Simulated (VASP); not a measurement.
Runs of VASP 6.6.1 on NiO. The structure is cubic, space group F-43m (No. 216). The conventional cell has a = 4.567 Å, b = 4.567 Å, c = 4.567 Å, α = 90.00°, β = 90.00°, γ = 90.00°. Ni (site symmetry -43m) has 4 O at 1.98 Å as nearest neighbours. O (site symmetry -43m) is surrounded by 4 Ni at 1.98 Å. Measurements of this composition are mostly on another form, of space group No. 225.

```csv
level,potentials or basis,spin,U,fixed moment (μB),gap on the mesh (eV),pressure (GPa),moment (μB)
LDA+U,"VASP PAW LDA potentials, release 64 (Ni, O)","collinear, ferromagnetic start",Ni d U = 5 eV,-,none,-22.6,2.00
LDA+U,"VASP PAW LDA potentials, release 64 (Ni, O)","collinear, random start",Ni d U = 5 eV,-,none,(a),2.00
LDA+U,"VASP PAW LDA potentials, release 64 (Ni, O)","collinear, random start",Ni d U = 6 eV,-,none,-30.4,0.00
PBE,"VASP PAW PBE potentials, release 64 (Ni, O)","collinear, ferromagnetic start",-,-,none,-7.1,1.98
LDA+U,"VASP PAW LDA potentials, release 64 (Ni, O)","collinear, ferromagnetic start",Ni d U = 5 eV,2,-,-22.6,2.00
LDA+U,"VASP PAW LDA potentials, release 64 (Ni, O)","collinear, zero start",Ni d U = 6 eV,-,none,-30.4,0.00
LDA+U,"VASP PAW LDA potentials, release 64 (Ni, O)","non-collinear, random start, SOC",Ni d U = 5 eV,-,-,-13.5,1.99
LDA+U,"VASP PAW LDA potentials, release 64 (Ni, O)","collinear, ferromagnetic start",Ni d U = 6 eV,2,-,-23.5,2.00
LDA+U,"VASP PAW LDA potentials, release 64 (Ni, O)","collinear, ferromagnetic start",Ni d U = 6 eV,-,none,-23.5,2.00
```

Alike in all rows: task single point; cell as given; k mesh 7 × 7 × 7; cutoff (eV) 520; smearing gaussian 0.05 eV.

Q: Fill in the values left out.

A: (a) -22.5.

Caveats: a cell with one magnetic atom can't hold antiferromagnetic order, which such compounds often take (some runs); the pressure on the cell as given is tens of GPa (some runs); the total moment is fixed, so each spin has its own Fermi level (some runs); semilocal functionals often make such compounds metallic where correlation or magnetic order opens a gap, which also shifts bond lengths (some runs).

A gap of «none» marks a metal or a gap under the smearing width.

Wall-clock times with 2 atoms in the input: LDA+U single point (7 runs), 4.4 to 8.5 s each; PBE single point, 9.3 s; LDA+U single point with spin-orbit coupling, 7.6 min. They ran on one MPI rank of Intel Xeon 6975P-C (Granite Rapids). Launch command of the longest: `mpirun -np 1 vasp_ncl > vasp.out`. Each time covers all that its run computed. The hosts were shared with other jobs.
